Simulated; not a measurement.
A single-point calculation of Al4Sb3P, ordered on the zincblende lattice (P-43m) with 8 atoms a cell with a PAW code, at the level r2SCAN. The geometry is the r2SCAN minimum.

Input (YAML):
```yaml
crystal:
  lattice:
    - [5.9978304564, 0.0, 0.0]
    - [0.0, 5.9978304564, 0.0]
    - [0.0, 0.0, 5.9978304564]
  atoms:
    - { symbol: P, position: [0.0, 0.0, 0.0] }
    - { symbol: Al, position: [0.7643912286, 0.7643912286, 0.7643912286] }
    - { symbol: Sb, position: [0.5, 0.5, 0.0] }
    - { symbol: Al, position: [0.2356087714, 0.2356087714, 0.7643912286] }
    - { symbol: Sb, position: [0.5, 0.0, 0.5] }
    - { symbol: Al, position: [0.2356087714, 0.7643912286, 0.2356087714] }
    - { symbol: Sb, position: [0.0, 0.5, 0.5] }
    - { symbol: Al, position: [0.7643912286, 0.2356087714, 0.2356087714] }
kpoints:
  mp_grid: { grid: [4, 4, 4] }
  band_path:
    path: [[0.0, 0.0, 0.0], [0.0, 0.5, 0.0], [0.5, 0.5, 0.0], [0.5, 0.5, 0.5]]
    npoints: 1
hamiltonian:
  xc: r2scan
scf:
  occupations: { method: fixed }
  n_extra_bands: 6
output:
  forces: true
  stress: true
  eigenvalues: true
  write_density: true
  write_potential: true
  elf: true
  volumetric_format: npy
```

Run as `dft run input.yaml --threads 2 --pin off --max-ram 20275MiB --backend cpu --events-out ev --progress --plain --runs-dir out`. It took 7.2 s on 2 threads of AMD EPYC 7R13 Processor (Zen 3) (shared host), load about 1.5 per core; peak host memory 0.97 GiB.

The log, with set-up remarks and timings taken out:
```
Functional definition: r2SCAN
Crystal: 8 atoms, lattice volume = 215.766 Å³
Basis set: ecut = 500 eV, 5449 PW (Γ)
Bands: 37, of which v1, the nominal top of the filled ones, is band 31 counted from 1 (30 counted from 0)
Symmetry: 24 space group operations
Space group: P-43m (ITA 215)
k-points: 10 of 64 (time reversal used)
preconditioner: auto → Resta (q_TF=auto, 2.216 Å⁻¹)  ε∞=4.4  [insulator: Δε(μ)=1.199 eV  ℏωp=14.3 eV]
Free energy (F): -22420.869827 eV
Fermi energy:    5.881147 eV
--- Stress (GPa, compression-positive) ---
       -0.000926       0.000000       0.000000
        0.000000      -0.000926       0.000000
        0.000000       0.000000      -0.000926
  P = ⅓ Tr σ = -0.0009 GPa (-0.009 kbar)
--- Band table (eV; the first three rows and the last of 10) ---
  k-point 0: bands = […, 3.6562, 3.6562, 3.6562, 5.8811, 5.8811, 5.8811, 7.1580, 7.1580, 7.2713, 7.6890, …]
  k-point 1: bands = […, 3.2672, 3.7068, 3.7068, 4.6270, 5.3536, 5.3536, 7.4326, 7.9522, 8.2311, 8.3335, …]
  k-point 2: bands = […, 2.9664, 3.3258, 4.0261, 4.0261, 4.7525, 4.7525, 7.9054, 8.0578, 9.1710, 9.3666, …]
  k-point 9: bands = […, 4.1687, 5.1083, 5.1083, 5.1083, 5.4804, 5.4804, 7.0940, 7.9935, 7.9935, 7.9935, …]
```

The rows of the band table are 0: (0, 0, 0) = Γ, 1: (0, 0, 1/4), 2: (0, 0, -1/2) = X, 9: (-1/2, -1/2, -1/2) = R.

Levels at the listed points, from bands.tsv (eV from the Fermi energy, bands near the gap, counted from 0):
```tsv
# k_distance	band_26	band_27	band_28	band_29	band_30	band_31	band_32	band_33	band_34
# fermi_ev = 5.881147
# [0, 0, 0] at k_distance = 0.000000
# [0, 0.5, 0] at k_distance = 0.523788
# [0.5, 0.5, 0] at k_distance = 1.047576
# [0.5, 0.5, 0.5] at k_distance = 1.571365
# levels_relative_to = fermi_ev
0.000	-2.225	-2.225	0.000	0.000	0.000	1.277	1.277	1.390	1.808
0.524	-2.555	-1.855	-1.855	-1.129	-1.129	2.024	2.177	3.290	3.485
1.048	-2.640	-1.491	-1.491	-0.891	-0.484	2.558	2.842	3.322	3.322
1.571	-0.773	-0.773	-0.773	-0.401	-0.401	1.213	2.112	2.112	2.112
```
In order the rows are Γ, X, M, R.

Planar averages along the third cell vector, from rho_z.tsv and v_z.tsv (valence density with its augmentation; electrostatic potential energy of an electron, of which only differences have a meaning):
```
z (Å)  ρ (e/Å³)  v_es (eV)
 0.00     0.531       1.89
 0.40     0.330       2.70
 0.80     0.180       3.85
 1.20     0.120       4.74
 1.60     0.112       4.92
 2.00     0.153       4.47
 2.40     0.273       3.69
 2.80     0.721       2.98
 3.07     0.844       2.89
 3.47     0.380       3.39
 3.87     0.178       4.23
 4.27     0.121       4.82
 4.66     0.112       4.89
 5.06     0.154       4.17
 5.46     0.260       3.14
 5.86     0.498       1.98
```

With r2SCAN the valence top lies at Γ and the conduction bottom at R, 1.21 eV higher; the smallest vertical gap, at Γ, is 1.28 eV. The mean stress is close to zero (0.00 GPa).

No spin polarisation. The prototype was imposed, so other structures may be more stable.

Spin-orbit coupling is left out, which matters wherever the heavy atoms make up the band edges.
